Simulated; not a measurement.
## Ga4BiN3 (ordering on zincblende): the band gap by level of theory

All numbers come from a plane-wave code. The calculation is non-magnetic, and the structure need not be a phase that has been made.

The cell is an ordered 8-atom cell of Ga4BiN3 on the zincblende lattice (P-43m); cell and atoms were relaxed with r2SCAN. It is cubic, P-43m (No. 215); a = 4.979 Å in the conventional setting, 15.43 Å³ an atom. Around N lie 4 Ga at 2.07 Å; around Ga lie 3 N at 2.07 Å and 1 Bi at 2.47 Å; around Bi lie 4 Ga at 2.47 Å.

```cif
data_structure
_symmetry_space_group_name_H-M 'P 1'
_symmetry_Int_Tables_number 1
_cell_length_a 4.9792
_cell_length_b 4.9792
_cell_length_c 4.9792
_cell_angle_alpha 90.000
_cell_angle_beta 90.000
_cell_angle_gamma 90.000
_cell_volume 123.45
loop_
_atom_site_label
_atom_site_type_symbol
_atom_site_fract_x
_atom_site_fract_y
_atom_site_fract_z
_atom_site_occupancy
N1 N 0.50000 0.00000 0.00000 1
Ga1 Ga 0.21304 0.78696 0.78696 1
N2 N 0.00000 0.50000 0.00000 1
Ga2 Ga 0.78696 0.21304 0.78696 1
N3 N 0.00000 0.00000 0.50000 1
Ga3 Ga 0.78696 0.78696 0.21304 1
Bi1 Bi 0.50000 0.50000 0.50000 1
Ga4 Ga 0.21304 0.21304 0.21304 1
```

Relaxed lattice by functional, symmetry kept:
```csv
functional,k mesh,a (Å),volume (Å³/atom)
PBE,6×6×6,5.044,16.04
r2SCAN,6×6×6,4.979,15.43
```

On this one geometry the levels give:

| level | k mesh | gap (eV) | kind | edges | least direct gap (eV) |
| --- | --- | --- | --- | --- | --- |
| PBE | 6×6×6 | none (overlap 0.50) | – | – | – |
| PBE+SOC | 6×6×6 | none (overlap 0.58) | – | – | – |
| r2SCAN | 6×6×6 | none (overlap 0.42) | – | – | – |

All runs use a smearing of 0.02 eV.
Wave cutoffs: 420 eV, 500 eV (r2SCAN).
Points off the special ones are mesh points or PBE's searched band edges, reused at the other levels.

With r2SCAN the bands overlap by 0.42 eV (counted from 1, band 41 peaks at Γ and band 42 bottoms out at Γ–X (0.60 of the way from Γ)): no gap. With PBE+SOC the bands overlap by 0.58 eV (counted from 1, band 82 peaks at Γ and band 83 bottoms out at Γ–X (0.67 of the way from Γ)): no gap.

No level opens a gap, but no hybrid is among them, and semilocal functionals can close a real gap.

Only the levels marked +SOC include spin-orbit coupling.

Overlapping bands make a metal at that level, for which these meshes are coarse; small forces, stresses and energy differences are uncertain.

Cost: 5 timed runs behind this (inputs of 8 atoms) needed 11 to 42 s of wall time each (median 13 s), on 2 threads of AMD EPYC 7R13 (Zen 3), plus one NVIDIA H100 GPU for one of the runs. For example: PBE band structure, 11 s on 2 threads; r2SCAN single point, 12 s on 2 threads; PBE relaxation, 41 s on 2 threads; r2SCAN relaxation, 42 s on 2 threads. Launch command of the longest: `dft run input.yaml --threads 2 --pin off --max-ram 20275MiB --backend cpu --events-out ev --progress --plain --runs-dir out`. This isn't a like-for-like benchmark. The hosts were shared with other jobs. The program was a development build.
